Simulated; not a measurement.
Self-consistent states of rocksalt-structured EuSe

Level of theory: PBE+U, U_eff = 5.0 eV (Dudarev form) on Eu f, fully localised double counting, scalar-relativistic datasets, 420 eV, PAW set soft_2, 5×5×5 mesh, Gaussian smearing of 0.05 eV; plane-wave PAW code unnamed.

```
Eu Se
1.0
     0.00000    3.08900    3.08900
     3.08900    0.00000    3.08900
     3.08900    3.08900    0.00000
Eu Se
1 1
Cartesian
  3.0890 3.0890 3.0890
  0.0000 0.0000 0.0000
```

The structure type is one reported for this compound, at the reported volume.

Cell and atoms stay fixed, and the cell was started in 11 ways, of which 1 didn't converge and is left out, without spin–orbit coupling. The starts were built for 7 f electrons on Eu, a formal count that the converged states needn't keep. Starting moments of the plain starts: Eu1 7.00 μB (atoms counted from 1).

**Question.** How many distinct unconstrained states are reached, over what range, and what is the lowest like? The starts that converged:
- total moment locked, 7.70 μB per cell (constrained)
- total moment locked at zero, no site moments, 0.00 μB per cell (constrained)
- ferromagnetic start, free, symmetry kept, no search
- no spin polarisation
- total moment held at first, then free, 3.50 μB per cell
- ferromagnetic start, free, natural orbitals of the symmetric run filled by rank
- ferromagnetic start, free, default search
- total moment locked, 1.75 μB per cell (constrained)
- site moments held at Eu1 2.07 μB (constrained)
- total moment locked, 5.25 μB per cell (constrained)

**Answer.** 1 distinct free state (told apart by 2 meV/atom, or by moments or gap). The lowest has a gap of 0.69 eV and a whole-number cell moment of 7 μB, as a collinear insulator must have; it came from: ferromagnetic start, free, symmetry kept, no search; total moment held at first, then free, 3.50 μB per cell; ferromagnetic start, free, default search; ferromagnetic start, free, natural orbitals of the symmetric run filled by rank.

Energies count from the lowest free state found; constrained states (a lock kept on the moments, or spin off) can lie above or below free ones. A natural orbital (eigenvector of a shell's occupation matrix) is counted as filled above 0.75 (0.9 in a metal) and as partly filled from 0.35 up to that; ↑ and ↓ are the spin channels.

```tsv
state	reached from	ΔE (meV/atom)	gap (eV)	P (GPa)	cell spin moment (μB)	site spin moments (μB)	shell filling	Hubbard energy (eV/cell)	flags
1	ferromagnetic start, free, symmetry kept, no search; total moment held at first, then free, 3.50 μB per cell; ferromagnetic start, free, default search; 1 more	0.0	0.69	0.9	7.00	Eu 6.89; Se -0.06	Eu 7↑ 0↓, 6.99 e	0.10	–
2	total moment locked, 7.70 μB per cell (constrained)	536.1	metal	0.4	7.70	Eu 6.99; Se 0.22	Eu 7↑ 0↓, 6.98 e	0.09	–
3	total moment locked, 5.25 μB per cell (constrained)	1501.8	metal	-2.0	5.25	Eu 6.33; Se -0.48	Eu 4↑(+3 partly) 0↓, 6.69 e	0.84	–
4	total moment locked, 1.75 μB per cell (constrained)	3109.3	metal	-3.1	1.75	Eu 1.42; Se 0.06	Eu 4↑ 0↓(+3 partly), 6.71 e	0.75	–
5	site moments held at Eu1 2.07 μB (constrained)	5643.2	metal	–	2.11	Eu 2.07	Eu 1↑(+6 partly) 0↓(+3 partly), 6.85 e	4.87	–
6	no spin polarisation	8021.6	metal	-6.5	0.00	under 0.05	Eu 0 filled, 7 partly in each spin, 6.77 e	8.74	possible saddle point
7	total moment locked at zero, no site moments, 0.00 μB per cell (constrained)	8021.6	metal	-6.5	0.00	under 0.05	Eu 0↑(+7 partly) 0↓(+7 partly), 6.77 e	8.74	possible saddle point
```

Natural occupations of the lowest free state (state 1): Eu1 spin up: 0.99 0.99 0.99 1.00 1.00 1.00 1.00; Eu1 spin down: 0.00 0.00 0.00 0.00 0.00 0.00 0.00.

All 4 free starts end within 3 meV/atom of the lowest, but the starts that were left out might have ended elsewhere.

With one Eu ion in the cell, Eu moments can't oppose each other.

A still lower state can't be excluded. In the lowest free state the Eu 4f shell holds 6.99 electrons, the count of the divalent ion that the formula's charges ask for. For metallic states the mesh is coarse, so energy differences carry some meV/atom. Spin–orbit coupling is left out. U wasn't fitted or computed for this material, so the results show what this U gives and needn't match the real solid. Stress under a held lock on site moments or directions isn't converged. Gaps are Kohn–Sham gaps over the k-mesh alone and may be smaller between its points.

Cost: 10 timed runs behind this (inputs of 2 atoms) took 2.7 to 13 s of wall time each (median 3.6 s), on 2 threads of Arm Neoverse V1. Launch command: `dft run input.yaml --threads 2 --pin off --max-ram 3072MiB --backend cpu --events-out ev --progress --plain --runs-dir out`. The hosts were shared with other jobs. The program was a development build.
